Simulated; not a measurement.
Input and command of a calculation (plane waves; scalar-relativistic PAW potentials unless the input names others):

```yaml
crystal:
  lattice:
    - [3.9461906583, 0.0, 0.0]
    - [0.0, 3.9461906583, 0.0]
    - [0.0, 0.0, 3.9461906583]
  atoms:
    - { symbol: Hf, position: [0.0, 0.0, 0.0] }
    - { symbol: Rh, position: [0.5, 0.5, 0.0] }
    - { symbol: Rh, position: [0.5, 0.0, 0.5] }
    - { symbol: Rh, position: [0.0, 0.5, 0.5] }
basis:
  ecutwfc: 420
kpoints:
  mp_grid: { grid: [9, 9, 9] }
hamiltonian:
  xc: pbe
scf:
  occupations: { method: gaussian, width: 0.1 }
  lower_state_search: "off"
output:
  forces: true
  eigenvalues: true
  stress: true
```

```bash
dft run input.yaml --threads 4 --pin off --max-ram 10240MiB --backend cpu --events-out ev --progress --plain --runs-dir out
```

Abridged log:
```
Basis set: ecut = 420 eV, 1213 PW (Γ), exchange–correlation on 54×54×54 points (8 copies of the dense FFT grid, shifted against one another)
Bands: 47, of which v1, the nominal top of the filled ones, is band 39 counted from 1 (38 counted from 0)
Symmetry: 48 space group operations
k-points: 35 of 729
SCF iter   1: F=—  HF=-34932.934098 eV  |F-HF|=—  |Δ(HF+E_count)|=         —  Δρ=7.94e-3  dr2=8.57e-3  ethr=1.77e-3  ⟨swp⟩=5.4  Hψ=5017  notcnv=0
SCF iter   2: F=—  HF=-34932.935976 eV  |F-HF|=—  |Δ(HF+E_count)|=   1.88e-3  Δρ=4.08e-3  dr2=2.78e-3  ethr=1.11e-5  ⟨swp⟩=2.0  Hψ=2438  notcnv=0  defer=3
SCF iter   3: F=—  HF=-34932.935562 eV  |F-HF|=—  |Δ(HF+E_count)|=   4.14e-4  Δρ=4.22e-4  dr2=9.57e-5  ethr=3.61e-6  ⟨swp⟩=1.4  Hψ=1885  notcnv=0  defer=3
SCF iter   4: F=—  HF=-34932.935615 eV  |F-HF|=—  |Δ(HF+E_count)|=   5.37e-5  Δρ=1.95e-4  dr2=1.71e-5  ethr=1.24e-7  ⟨swp⟩=2.0  Hψ=2754  notcnv=0  defer=3
SCF iter   5: F=—  HF=-34932.935603 eV  |F-HF|=—  |Δ(HF+E_count)|=   1.30e-5  Δρ=8.54e-5  dr2=5.35e-6  ethr=2.22e-8  ⟨swp⟩=2.0  Hψ=2250  notcnv=0  defer=3
SCF iter   6: F=—  HF=-34932.935601 eV  |F-HF|=—  |Δ(HF+E_count)|=   1.51e-6  Δρ=4.06e-5  dr2=6.34e-7  ethr=6.94e-9  ⟨swp⟩=2.0  Hψ=2541  notcnv=0  defer=3
SCF iter   7: F=-34932.935601 eV  HF=-34932.935601 eV  |F-HF|=2.91e-10  |Δ(HF+E_count)|=   9.47e-9  Δρ=6.47e-6  dr2=1.76e-8  ethr=1.30e-10  ⟨swp⟩=7.1  Hψ=5988  notcnv=0
SCF 1 converged in 7 iterations: F = -34932.935601 eV  dr2 = 1.76e-8
SCF converged after 7 iterations
Free energy (F): -34932.935601 eV
Harris-Foulkes:  -34932.935601 eV  (|F-HF|=2.91e-10)
Internal energy: -34932.916958 eV  (E = F + TS)
E sigma→0 (E₀):  -34932.926280 eV
Entropy (-TS):   -0.018643 eV (-4.661 meV/atom)
Fermi energy:    21.857170 eV
--- Forces (eV/Å), atoms counted from 1 ---
  atom   1  Hf     0.00000000     0.00000000     0.00000000
  atom   2  Rh     0.00000000     0.00000000     0.00000000
  atom   3  Rh     0.00000000     0.00000000     0.00000000
  atom   4  Rh     0.00000000     0.00000000     0.00000000
--- Stress (GPa, compression-positive) ---
       -0.046474       0.000000       0.000000
        0.000000      -0.046474       0.000000
        0.000000       0.000000      -0.046474
  P = ⅓ Tr σ = -0.0465 GPa (-0.465 kbar)
```

Apart from outputs and empty bands, the input differs from a reference run on usual settings in scf.lower_state_search: left out → "off". The reference, at the same geometry (not necessarily relaxed), gave pressure -0.05 GPa, largest force 0.000 eV/Å, no gap on the mesh. This run converged in 7 SCF iterations (reference: 7) with the reference's energy to 0.01 meV/atom, pressure -0.05 GPa, largest force 0.000 eV/Å, no gap on the mesh.

Spin-orbit coupling is left out, which matters for the bands of heavy elements. The AuCu3 structure is a prototype's; whether HfRh3 takes it wasn't checked.

It took 1.4 s on 4 threads of Arm Neoverse V1 (shared host), peak memory 0.42 GiB.
